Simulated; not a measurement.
The calculation used an electronic-structure code, DFT PBE, scalar-relativistic, plane waves, PAW, and for the lanthanide a 4f-in-core norm-conserving potential. All cells share a 660 eV cutoff and Γ-centred k meshes spaced at most about 0.3 Å⁻¹ (about 0.25 or finer for metals, 2π included). No spin polarisation in the final relaxations.

Temperature and zero-point effects are left out.

Two forms of NdGaO2 were relaxed alike.

A. Space group P4/mmm (No. 123), tetragonal, a = 4.187 Å, c = 3.152 Å. Nd is surrounded by 8 O at 2.62 Å, 4 Ga at 2.96 Å and 2 Nd at 3.15 Å; around Ga lie 8 O at 2.62 Å, 4 Nd at 2.96 Å and 2 Ga at 3.15 Å; O has 4 Ga at 2.62 Å, 4 Nd at 2.62 Å, 4 O at 2.96 Å and 2 O at 3.15 Å.

B. Space group P6_3/mmc (No. 194), hexagonal, a = 3.502 Å, c = 12.836 Å. Nd has 6 O at 2.41 Å; Ga is surrounded by 6 O at 2.77 Å (long contacts); O has 3 Nd at 2.41 Å, 1 O at 2.64 Å and 3 Ga at 2.77 Å.

Question: Which form is favoured at zero pressure, and by what margin per atom?

Answer: B is lower, by 256 meV/atom. A has Nd and Ga ordered on caesium chloride sites, space group P4/mmm (No. 123), 13.8 Å³/atom and no gap on its mesh; B has space group P6_3/mmc (No. 194), 17.0 Å³/atom and a gap of 1.50 eV. Counting O atoms around Ga and Nd (those within 1.25 times the shortest such distance or 1.15 times the sum of covalent radii; the shortest distance is added where it is long for a bond), A has Nd 8, Ga 8 from 2.6 Å and B has Nd 6, Ga 6 from 2.8 Å. The lower one is the more open, so pressure narrows the difference. Both come from invented guesses.

Kohn–Sham gaps at this level usually fall short of measured ones. Cells relaxed within their symmetry can be saddle points.

The lanthanide is trivalent by construction, without f bands, f moments or other valences.

Time and hardware: two of the runs behind this (PBE cell relaxation; inputs of 4 to 8 atoms) took 2.1 min of wall time each, on one thread of Arm Neoverse V1. Launch command: `dft run input.yaml --threads 1 --pin off --max-ram 2560MiB --backend cpu --events-out ev --progress --plain --runs-dir out`. The hosts were shared, so the times are rough. The program was a development build.
